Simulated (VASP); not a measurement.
Mg$_{2}$Sn in VASP 6.6.1, single-point calculation

INCAR

```
IBRION = -1
NSW = 0
PREC = Accurate
LREAL = .FALSE.
GGA = RP
NELM = 120
LMAXMIX = 6
EDIFF = 1E-8
LWAVE = .FALSE.
ISIF = 2
NBANDS = 16
ENCUT = 520
ISMEAR = -1
SIGMA = 0.02
LCHARG = .FALSE.
LASPH = .TRUE.
```

KPOINTS

```
KPOINTS created by Atomic Simulation Environment
0
Gamma
6 6 6
0 0 0
```

POSCAR

```
Sn Mg
 1.0000000000000000
     0.0000000000000000    3.3799352820999999    3.2785372235999999
     3.3799352820999999    0.0000000000000000    3.2785372235999999
     3.3799352820999999    3.3799352820999999    0.0000000000000000
 Sn  Mg
   1   2
Cartesian
  0.0000000000000000  0.0000000000000000  0.0000000000000000
  1.6899676410499997  1.6899676410499997  1.6392686117999999
  5.0699029231499990  5.0699029231499990  4.9178058353999994
```

The recommended PBE PAW datasets give the neutral cell 18 valence electrons.

Command

```
mpirun -np 1 vasp_std
```

Q: Predict the outcome of this run.

A: It converged. Results: gap between bands v and c on the k mesh -0.34 eV (bands overlap: a metal); least direct gap on the k mesh 1.57 eV; pressure 3.7 GPa. Band v is the last that the valence electrons fill when counted band by band, and c is the next.

OSZICAR

```
N       E                     dE             d eps       ncg     rms          rms(c)
DAV:   1     0.955801420862E+02    0.95580E+02   -0.83647E+03   960   0.118E+03
DAV:   2     0.630181057462E+00   -0.94950E+02   -0.92535E+02  1024   0.297E+02
DAV:   3    -0.667580568503E+01   -0.73060E+01   -0.72840E+01  1240   0.735E+01
DAV:   4    -0.686064333931E+01   -0.18484E+00   -0.18480E+00  1200   0.126E+01
DAV:   5    -0.686901763831E+01   -0.83743E-02   -0.83742E-02  1448   0.238E+00    0.335E+00
DAV:   6    -0.666541879892E+01    0.20360E+00   -0.19107E-01  1200   0.187E+00    0.192E+00
DAV:   7    -0.661314757970E+01    0.52271E-01   -0.18184E-01  1192   0.259E+00    0.510E-01
DAV:   8    -0.661639676099E+01   -0.32492E-02   -0.15663E-02  1224   0.142E+00    0.202E-01
DAV:   9    -0.661692587655E+01   -0.52912E-03   -0.94648E-04  1064   0.322E-01    0.419E-02
DAV:  10    -0.661702253677E+01   -0.96660E-04   -0.96971E-05  1144   0.578E-02    0.120E-02
DAV:  11    -0.661705223532E+01   -0.29699E-04   -0.48359E-05  1048   0.325E-02    0.311E-03
DAV:  12    -0.661705567221E+01   -0.34369E-05   -0.58618E-06  1208   0.105E-02    0.341E-03
DAV:  13    -0.661705585090E+01   -0.17869E-06   -0.77582E-07  1088   0.351E-03    0.500E-04
DAV:  14    -0.661705584869E+01    0.22142E-08   -0.13339E-08  1200   0.861E-04
   1 F= -.66170558E+01 E0= -.66168919E+01  d E =-.327963E-03
```

On sound settings PBE gives a gap of -0.40 eV on its mesh and a pressure of 2.4 GPa for the intended cell.

Run time: the VASP run behind this (3 atoms in its input) took 28 s on one MPI rank of Intel Xeon Platinum 8488C. The host was shared with other jobs, which can slow a run.
